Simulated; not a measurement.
This K structure is the end of a relaxation. The cell was found from a structure generator's guess, not taken from experiment.

All numbers below come from DFT PBE, scalar-relativistic, plane waves, PAW. Cutoff 420 eV, Γ-centred mesh, Gaussian smearing, no spin polarisation.

```yaml
crystal:
  lattice:
    - [7.55221, 0.00000, 0.00000]
    - [-3.77611, 6.54041, 0.00000]
    - [0.00000, 0.00000, 4.51699]
  atoms:
    - { symbol: K, position: [0.00000, 0.00000, 0.50000] }
    - { symbol: K, position: [0.33333, 0.66667, 0.00000] }
    - { symbol: K, position: [0.66667, 0.33333, 0.00000] }
```

Energies count from the standard state of K at the same level.

Question: What space group does it have?

Answer: P6/mmm (No. 191), the omega type. Conventional cell: a = 7.552 Å, c = 4.517 Å. K on a site of symmetry 6/mmm has 2 K at 4.52 Å and 12 K at 4.91 Å; K on a site of symmetry -6m2 has 5 K at 4.36–4.52 Å and 6 K at 4.91 Å.

Question: How far does it lie from the standard state of K?

Answer: +0.01 eV/atom. So it is a metastable form at best.

Question: Is it a metal?

Answer: Yes, bands cross the Fermi level on the 6×6×10 mesh.

The last run used a 6×6×10 mesh (in the run's order of axes) for its 3-atom cell and Gaussian smearing of 0.10 eV. For metals, differences of a few meV/atom aren't resolved. A structure relaxed within its symmetry needn't be a true minimum.

Wall-clock times with 3 atoms in the input, where recorded: PBE single point, 8.1 s; PBE cell relaxation (2 runs), 65 s to 2.7 min each. They ran on one thread of Arm Neoverse N1. Launch command: `dft run input.yaml --threads 1 --pin off --max-ram 2560MiB --backend cpu --events-out ev --progress --plain --runs-dir out`. The times give a sense of scale, and aren't a controlled comparison. The hosts were shared with other jobs. The program was a development build.
